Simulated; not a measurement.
## H started at a second open point in cubic perovskite CaTiO3, 41 atoms, charge 0

The calculation used DFT, PBEsol, PAW, plane waves.

Command:

```sh
dft run in.yaml --threads 8 --pin off --max-ram 13300MiB --runs-dir r --events-out ev --progress --plain
```

The input less its lattice and atoms (starting moments on atoms near the defect: 1 μB in all):

```yaml
crystal:
  symmetry: { detect: false }
kpoints:
  mp_grid: { grid: [1, 1, 1], shift: [0.25, 0.25, 0.25] }
hamiltonian:
  xc: pbesol
magnetization:
  spin_polarized: true
scf:
  occupations: { method: fermi_dirac, width: 0.01 }
relax:
  f_tol: 0.03
  max_steps: 80
  escape_saddle: false
  adjacent_minimum: "off"
output:
  forces: true
  eigenvalues: true
  populations: true
  write_density: true
  write_potential: true
  elf: true
  volumetric_format: npy
```

Start:

```
Ca Ti O H
1.0
     7.68261    0.00000    0.00000
     0.00000    7.68261    0.00000
     0.00000    0.00000    7.68261
Ca Ti O H
8 8 24 1
Direct
  0.99980 0.99873 0.00144
  0.99872 0.00561 0.49863
  0.00086 0.49612 0.00098
  0.00320 0.50167 0.50251
  0.49694 0.00161 0.00065
  0.50174 0.00059 0.49943
  0.50361 0.50216 0.99711
  0.49869 0.49768 0.49751
  0.25013 0.25170 0.25137
  0.25251 0.25038 0.75521
  0.25048 0.75201 0.25272
  0.25232 0.74971 0.75341
  0.74926 0.25251 0.25241
  0.74938 0.24913 0.74890
  0.75262 0.74879 0.24745
  0.75261 0.74463 0.75179
  0.25312 0.25206 0.00345
  0.24747 0.24926 0.49878
  0.25109 0.75010 0.99910
  0.25174 0.75050 0.50015
  0.75231 0.24912 0.99500
  0.75232 0.25196 0.50074
  0.75003 0.74651 0.99389
  0.75077 0.74683 0.49757
  0.00003 0.25222 0.24820
  0.00255 0.25500 0.75019
  0.99543 0.74789 0.25099
  0.00161 0.74866 0.74979
  0.49705 0.24247 0.25083
  0.50204 0.25493 0.75326
  0.49969 0.75343 0.25371
  0.49966 0.74767 0.74662
  0.24694 0.00134 0.24874
  0.25418 0.99874 0.74936
  0.25008 0.49962 0.25186
  0.24648 0.50094 0.75107
  0.75039 0.99799 0.25070
  0.75126 0.99865 0.74810
  0.75380 0.50023 0.24233
  0.75070 0.49649 0.75340
  0.49816 0.75351 0.49894
```

Steps:

```json
{"step": "start", "energy less the first (eV)": "0.000", "largest force component (eV/Å)": "1.160"}
{"step": "1", "energy less the first (eV)": "-0.307", "largest force component (eV/Å)": "0.548"}
{"step": "2", "energy less the first (eV)": "-0.437", "largest force component (eV/Å)": "0.349"}
{"step": "3", "energy less the first (eV)": "-0.771", "largest force component (eV/Å)": "0.394"}
{"step": "4", "energy less the first (eV)": "-1.301", "largest force component (eV/Å)": "0.484"}
{"step": "5", "energy less the first (eV)": "-2.118", "largest force component (eV/Å)": "0.597"}
{"step": "6", "energy less the first (eV)": "-2.601", "largest force component (eV/Å)": "0.327"}
{"step": "7", "energy less the first (eV)": "-2.698", "largest force component (eV/Å)": "0.551"}
{"step": "8", "energy less the first (eV)": "-2.777", "largest force component (eV/Å)": "1.014"}
{"step": "9", "energy less the first (eV)": "-3.662", "largest force component (eV/Å)": "3.920"}
{"step": "10", "energy less the first (eV)": "-4.331", "largest force component (eV/Å)": "1.975"}
{"step": "11", "energy less the first (eV)": "-4.539", "largest force component (eV/Å)": "3.068"}
{"step": "12", "energy less the first (eV)": "-4.711", "largest force component (eV/Å)": "0.393"}
{"step": "13", "energy less the first (eV)": "-4.725", "largest force component (eV/Å)": "0.209"}
{"step": "14", "energy less the first (eV)": "-4.735", "largest force component (eV/Å)": "0.080"}
{"step": "15", "energy less the first (eV)": "-4.740", "largest force component (eV/Å)": "0.098"}
{"step": "16", "energy less the first (eV)": "-4.746", "largest force component (eV/Å)": "0.154"}
{"step": "17", "energy less the first (eV)": "-4.749", "largest force component (eV/Å)": "0.148"}
{"step": "18", "energy less the first (eV)": "-4.755", "largest force component (eV/Å)": "0.069"}
{"step": "19", "energy less the first (eV)": "-4.757", "largest force component (eV/Å)": "0.019"}
{"step": "20", "energy less the first (eV)": "-4.757", "largest force component (eV/Å)": "0.019"}
```

A structure on the way, about -4.33 eV from the start:

```xyz
41
Lattice="7.6826 0.0000 0.0000 0.0000 7.6826 0.0000 0.0000 0.0000 7.6826" Properties=species:S:1:pos:R:3 pbc="T T T"
Ca    7.5208    0.0274    0.1093
Ca    7.5703    0.0257    4.0288
Ca    0.2034    3.8142    7.5597
Ca    0.1277    3.8577    3.6549
Ca    3.7053    0.0606    0.1636
Ca    3.6955    0.2065    4.0243
Ca    3.9622    3.8077    7.5239
Ca    4.1050    3.7143    3.7301
Ti    1.9409    1.9358    1.9401
Ti    1.9275    1.9663    5.7757
Ti    1.8795    5.7686    1.9431
Ti    1.9177    5.7935    5.7867
Ti    5.8233    1.9096    1.9254
Ti    5.8035    1.9454    5.8209
Ti    5.8320    5.7437    1.9352
Ti    5.7635    5.7932    5.7621
O     2.2332    2.2509    7.6791
O     1.6326    1.6066    3.8425
O     2.2559    5.4394    0.0123
O     1.6009    6.0567    3.8397
O     5.4867    1.6538    0.0009
O     6.0976    2.1402    3.8386
O     5.3499    5.9822    7.6821
O     6.0379    5.4761    3.8488
O     0.0285    2.2111    1.6118
O     0.0085    1.5601    6.0836
O     0.0034    5.4762    1.6258
O     7.6518    6.0608    6.0558
O     3.8665    1.6694    2.2019
O     3.8395    2.2021    5.4744
O     3.8436    6.0810    2.4756
O     3.7763    5.4138    5.2200
O     1.7565    0.0025    1.5376
O     2.3030    7.6824    5.9808
O     2.1270    3.8448    2.3095
O     1.5193    3.8109    5.5591
O     6.1243    7.6768    2.0698
O     5.5439    7.6749    5.4814
O     5.4427    3.8070    1.7771
O     5.9807    3.8111    6.0728
H     3.6900    5.7642    3.5158
```

End:

```xyz
41
Lattice="7.6826 0.0000 0.0000 0.0000 7.6826 0.0000 0.0000 0.0000 7.6826" Properties=species:S:1:pos:R:3 pbc="T T T"
Ca    7.5389    0.0233    0.1153
Ca    7.5424    0.0362    4.0074
Ca    0.1400    3.8100    7.5042
Ca    0.1543    3.7845    3.6650
Ca    3.6906    0.0553    0.1234
Ca    3.6488    0.2355    4.0764
Ca    3.9928    3.8143    7.5268
Ca    4.0232    3.6125    3.6842
Ti    1.9161    1.9115    1.9141
Ti    1.8943    1.9386    5.7995
Ti    1.8723    5.7241    1.8529
Ti    1.8749    5.7809    5.6764
Ti    5.7923    1.8726    1.9116
Ti    5.7705    1.9092    5.7841
Ti    5.8290    5.7219    1.8481
Ti    5.7670    5.7359    5.6593
O     2.2436    2.2200    0.0222
O     1.6145    1.6583    3.8593
O     2.3691    5.5117    0.0538
O     1.5137    6.0528    3.8600
O     5.4532    1.6347    0.0102
O     6.0735    2.1860    3.8612
O     5.3377    6.0289    0.0712
O     6.2042    5.4875    3.8642
O     0.0070    2.2103    1.6100
O     7.6805    1.6719    6.1065
O     0.0122    5.4550    1.5346
O     0.0003    6.0262    6.1625
O     3.8554    1.6422    2.2429
O     3.8360    2.1802    5.4816
O     3.8706    6.0125    2.5599
O     3.8389    5.5278    5.2240
O     1.7382    7.6685    1.5892
O     2.2326    0.0097    5.9942
O     2.1316    3.8539    2.2956
O     1.5835    3.8608    5.5841
O     6.1505    7.6677    2.1179
O     5.5696    7.6796    5.4508
O     5.4312    3.8428    1.7352
O     5.9280    3.8589    6.1214
H     3.8553    5.8112    3.5542
```

The run converged.

Time: 88 s of wall time on a shared host.

**Question.** How much energy did the relaxation gain, and which atom moved most?

**Answer.** 4.76 eV in 20 steps, from a start with small random displacements (neighbours that lie too close to an added atom are first pushed off) (the gain also holds any tilting of the ideal host); atom 31 (O) moved 0.65 Å, the median atom 0.37 Å (drift of the whole cell removed).

The moment started at 1 μB and ended at 1.0 μB; no other spin state is shown. The one k point has no symmetry partners, which can distort the end along one axis.

Hardware used: 8 threads of Intel Xeon 6975P-C. The machine was shared with other jobs. The program was a development build.
